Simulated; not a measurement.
The calculation used DFT PBE, scalar-relativistic, plane waves, PAW. All cells share a 420 eV cutoff and Γ-centred k meshes spaced about 0.3 Å⁻¹ or finer (0.25 for metals, 2π included). No spin polarisation.

These are static total energies at zero pressure.

Compare these two cells of Sc2GeTe5, each relaxed at this level.

A.

```
CELL_PARAMETERS angstrom
2.97007 -7.13964 0.00000
2.97007 7.13964 0.00000
0.00000 0.00000 13.07864
ATOMIC_POSITIONS crystal
Sc 0.16757 0.83243 0.56459
Sc 0.16757 0.83243 0.93541
Sc 0.83243 0.16757 0.43541
Sc 0.83243 0.16757 0.06459
Ge 0.79440 0.20560 0.75000
Ge 0.20560 0.79440 0.25000
Te 0.96585 0.03415 0.60351
Te 0.67771 0.32229 0.58092
Te 0.96585 0.03415 0.89649
Te 0.67771 0.32229 0.91908
Te 0.27383 0.72617 0.75000
Te 0.03415 0.96585 0.39649
Te 0.32229 0.67771 0.41908
Te 0.03415 0.96585 0.10351
Te 0.32229 0.67771 0.08092
Te 0.72617 0.27383 0.25000
```

B.

```
CELL_PARAMETERS angstrom
8.04101 0.00000 0.00000
0.00000 12.67143 0.00000
0.00000 0.00000 4.26406
ATOMIC_POSITIONS crystal
Sc 0.42840 0.16765 0.50000
Sc 0.57159 0.83235 0.50000
Sc 0.07160 0.66765 0.50000
Sc 0.92841 0.33235 0.50000
Ge 0.50000 0.50000 0.00000
Ge 0.00000 0.00000 0.00000
Te 0.36070 0.71174 0.00000
Te 0.63930 0.28826 0.00000
Te 0.72058 0.54431 0.50000
Te 0.27942 0.45569 0.50000
Te 0.50000 0.00000 0.00000
Te 0.13930 0.21174 0.00000
Te 0.86070 0.78826 0.00000
Te 0.77942 0.04431 0.50000
Te 0.22058 0.95569 0.50000
Te 0.00000 0.50000 0.00000
```

Problem. Which would you expect to be lower, and how large is the difference?

Solution. A is lower, by 98 meV/atom. A has space group Cmcm (No. 63), 34.7 Å³/atom and a gap of 0.52 eV on its mesh; B has space group Pbam (No. 55), 27.2 Å³/atom and no gap. Counting Te atoms around Ge and Sc (those within 1.25 times the shortest such distance or 1.15 times the sum of covalent radii), A has Sc 6, Ge 6 and B has Sc 8, Ge 6. A holds Te–Te pairs (shortest 2.88 Å); in B the shortest Te–Te distance is 3.15 Å, near bonding range too. The lower one is the more open, so pressure narrows the difference. In A, Sc has 6 Te at 2.86–2.98 Å; around Ge lie 2 Te at 2.77 Å and 4 Te at 2.98–3.11 Å; Te on a site of symmetry m is surrounded by 1 Te at 2.88 Å, 2 Sc at 2.91–2.92 Å and 1 Ge at 3.11 Å; 2 more sites not described. In B, Sc has 8 Te at 3.06–3.23 Å; Ge is surrounded by 6 Te at 2.83–2.91 Å; Te on a site of symmetry m has 1 Ge at 2.91 Å and 4 Sc at 3.12–3.20 Å; 2 more sites not described. Both come from trial cells of a structure search.

Spin–orbit coupling, which can matter for Te, is left out. Kohn–Sham gaps at this level usually fall short of measured ones. The missing spin–orbit coupling can work the other way here. Trial moments fell under 0.15 μB along the way in Pbam; another start might hold them. Cells relaxed within their symmetry can be saddle points.

Wall time of the runs with 16 atoms in the input, where recorded: PBE single point, 1.8 min; PBE cell relaxation (2 runs), 14 to 17 min each. They ran on one thread of Intel Xeon 6975P-C (Granite Rapids). Launch command: `dft run input.yaml --threads 1 --pin off --max-ram 2560MiB --backend cpu --events-out ev --progress --plain --runs-dir out`. This isn't a like-for-like benchmark. The hosts were shared with other jobs. The program was a development build.
